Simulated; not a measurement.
Mo₃Se₄ under strain: Field gradients at the nuclei

The cell is a structure deposited in the COD, relaxed with PBE at fixed cell and then changed (z compressed by 1 %, ions relaxed).

```
Mo Se
1.0
     4.77250    2.75540    3.69930
    -4.77250    2.75540    3.69930
     0.00000   -5.51081    3.69930
Mo Se
6 8
Direct
  0.22220 0.41357 0.54467
  0.54467 0.22220 0.41357
  0.41357 0.54467 0.22220
  0.77780 0.58643 0.45533
  0.45533 0.77780 0.58643
  0.58643 0.45533 0.77780
  0.37802 0.12774 0.74767
  0.74767 0.37802 0.12774
  0.12774 0.74767 0.37802
  0.62198 0.87226 0.25233
  0.25233 0.62198 0.87226
  0.87226 0.25233 0.62198
  0.21083 0.21083 0.21083
  0.78917 0.78917 0.78917
```

Atom numbers follow the list; atoms alike are taken as one site, whose name carries the number of the first.

The numbers come from a DFT calculation (PBE, plane waves and PAW, scalar-relativistic, 420 eV cutoff, Γ-centred 6×6×6 k-points, Fermi–Dirac smearing 0.05 eV).

V_zz is the principal component of the electric field gradient with the largest magnitude, η = (V_xx − V_yy)/V_zz and C_Q = eQV_zz/h.

⁹⁵Mo: I = 5/2, Q = -22.00 mb. Nuclear quadrupole moments: year-2017 set (Pyykkö).

Q: Give the quadrupolar parameters of the distinct sites.

A: 

```tsv
site	atoms (order as listed)	first shell	V_zz (10²¹ V/m²)	η	C_Q (MHz)
Mo	1, 2, 3, 4, 5, 6	5 Se at 2.54–2.60 Å; also 4 Mo at 2.68–2.83 Å	3.86	0.62	-2.05
Se7	7, 8, 9, 10, 11, 12	4 Mo at 2.54–2.60 Å	-8.88	0.75	–
Se13	13, 14	3 Mo at 2.55 Å	-3.25	0.00	–
```

An axis of threefold or higher order runs through Se13, so V_zz lies along it and η is zero.

Se has no stable isotope with a ground-state quadrupole moment in the table, so no C_Q is given.

With no gap above 0.1 eV, as in a metal, the gradients can converge slowly in k. Without spin–orbit coupling (the program notes it for Mo) the gradients can shift by some per cent, and by up to a factor of two, as the program warns.

The run behind this (14 atoms in its input) took 80 s on 4 threads of Intel Xeon Platinum 8259CL (Skylake/Cascade Lake), with a peak memory of 1.9 GiB. The command was `dft run input.yaml --threads 4 --pin off --max-ram 8192MiB --backend cpu --events-out ev --progress --plain --runs-dir out`. The host was shared, so the time is rough. The program was a development build.
